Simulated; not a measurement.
Free-standing sheet of Nb2NF2 (a trial structure of the M2XT2 fcc type), relaxed with PBE+D3(BJ):

```yaml
crystal:
  lattice:
    - [3.25160, 0.00000, 0.00000]
    - [-1.62580, 2.81597, 0.00000]
    - [0.00000, 0.00000, 34.00000]
  periodic: [true, true, false]
  atoms:
    - { symbol: Nb, position: [0.33333, 0.66667, 0.52994] }
    - { symbol: Nb, position: [0.66667, 0.33333, 0.47006] }
    - { symbol: N, position: [0.00000, 0.00000, 0.50000] }
    - { symbol: F, position: [0.66667, 0.33333, 0.56884] }
    - { symbol: F, position: [0.33333, 0.66667, 0.43116] }
```

The first numbers come from DFT PBE+D3(BJ), scalar-relativistic, plane waves, PAW. Plane waves to 420 eV, a k mesh through Γ of 12×12×1 on the computed 5-atom cell and Gaussian smearing (0.10 eV); no spin polarisation. The sheet is isolated along c (Coulomb cut-off).

For this level, the band gap on the sampled k points is none (metal). The work function is 3.91 eV.

Task: What does r2SCAN give at the same atoms (12×12×1 mesh, 500 eV)?

Result: Band gap on the sampled k points none (metal); work function 3.96 eV.

Spin polarisation was left out, and a magnetic state may lie lower.

Wall time of the runs with 5 atoms in the input: r2SCAN single point, 46 s; PBE+D3(BJ) single point, 1.9 min. They ran on one thread (processor not recorded). Each time covers all that its run computed. The program was a development build.
